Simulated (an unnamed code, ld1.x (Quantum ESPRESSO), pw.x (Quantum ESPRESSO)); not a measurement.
**Equation-of-state test of one TM potential (Ce)**

* Element: Ce (Z = 58)
* Generator: ld1.x (Quantum ESPRESSO) 7.5
* Type: norm-conserving Troullier–Martins (Kleinman–Bylander form)
* Functional: LDA (PW92)
* Relativity: scalar-relativistic
* Frozen core: [Xe]
* Valence charge: 4
* Reference configuration: 4f0 5d2 6s2 6p0
* Partial waves: 6p (bound, empty): rc 3.70 bohr; 5d (bound): rc 3.65 bohr; 4f (bound, empty): rc 1.70 bohr; 6s (bound): rc 2.60 bohr
* Local potential: the s channel
* Core correction: none

Crystal test: bcc Ce in pw.x 7.5, no spin, 13³ k-points, Fermi–Dirac smearing 0.01 Ry, cutoffs 45/180 Ry. The lattice is a test structure that the element need not adopt, and mesh and smearing are coarse. Spin polarisation and strong correlation are left out, which matters for this element.

pw.x input:

```
&control
  calculation='scf', prefix='x', pseudo_dir='./', outdir='./tmp', tstress=.true., disk_io='low'
/
&system
  ibrav=0, nat=1, ntyp=1, ecutwfc=45, ecutrho=180, nbnd=9,
  occupations='smearing', smearing='fd', degauss=0.01
/
&electrons
  conv_thr=1e-09, mixing_beta=0.4, electron_maxstep=70
/
ATOMIC_SPECIES
Ce 1.0 Ce.UPF
CELL_PARAMETERS angstrom
  -1.81767565 1.81767565 1.81767565
  1.81767565 -1.81767565 1.81767565
  1.81767565 1.81767565 -1.81767565
ATOMIC_POSITIONS crystal
Ce 0.0000 0.0000 0.0000
K_POINTS automatic
13 13 13 0 0 0
```

```bash
pw.x < Ce.scf.in > Ce.scf.out
```

Q: How does the run end?

A: It converges; the pressure is 3.37 GPa against -0.36 GPa from all-electron LAPW. The largest radius (3.70 bohr) exceeds half the bond length (2.97 bohr), so the spheres overlap, which is one possible source of error among others. This is a poor potential for the solid. Atomic configuration tests: 3 of 9 tests not solved or not reliable. The logarithmic derivative shows an extra or strongly shifted pseudo pole above the reference energy (s near 1.02 Ry). The log shows:

```
     charge density cutoff     =     180.0000  Ry
     scf convergence threshold =      1.0E-09
     Exchange-correlation= PW
     number of k points=    84  Fermi-Dirac smearing, width (Ry)=  0.0100
     iteration #  1     ecut=    45.00 Ry     beta= 0.40
     c_bands:  1 eigenvalues not converged
     c_bands:  1 eigenvalues not converged
     c_bands:  1 eigenvalues not converged
     total energy              =      -5.66851396 Ry
     estimated scf accuracy    <       0.00228039 Ry
     iteration #  2     ecut=    45.00 Ry     beta= 0.40
     total energy              =      -5.66965401 Ry
     estimated scf accuracy    <       0.00085193 Ry
     iteration #  3     ecut=    45.00 Ry     beta= 0.40
     c_bands:  1 eigenvalues not converged
     total energy              =      -5.66971938 Ry
     estimated scf accuracy    <       0.00000339 Ry
     iteration #  4     ecut=    45.00 Ry     beta= 0.40
     [... 2 repeated lines left out ...]
     total energy              =      -5.66972787 Ry
     estimated scf accuracy    <       0.00000033 Ry
     iteration #  5     ecut=    45.00 Ry     beta= 0.40
     total energy              =      -5.66972803 Ry
     estimated scf accuracy    <          4.0E-09 Ry
     iteration #  6     ecut=    45.00 Ry     beta= 0.40
     total energy              =      -5.66972806 Ry
     estimated scf accuracy    <          3.6E-09 Ry
     iteration #  7     ecut=    45.00 Ry     beta= 0.40
     the Fermi energy is     9.0495 ev
!    total energy              =      -5.66972806 Ry
     estimated scf accuracy    <          1.0E-12 Ry
     smearing contrib. (-TS)   =      -0.00366550 Ry
     The total energy is F=E-TS. E is the sum of the following terms:
     one-electron contribution =       4.88279153 Ry
     hartree contribution      =       0.00926162 Ry
     xc contribution           =      -2.08223863 Ry
     ewald contribution        =      -8.47587707 Ry
     convergence has been achieved in   7 iterations
          total   stress  (Ry/bohr**3)                   (kbar)     P=       33.71
```

One of the runs behind this took 2.8 s on one thread of Arm Neoverse V1. The host was shared with other jobs, which can slow a run.
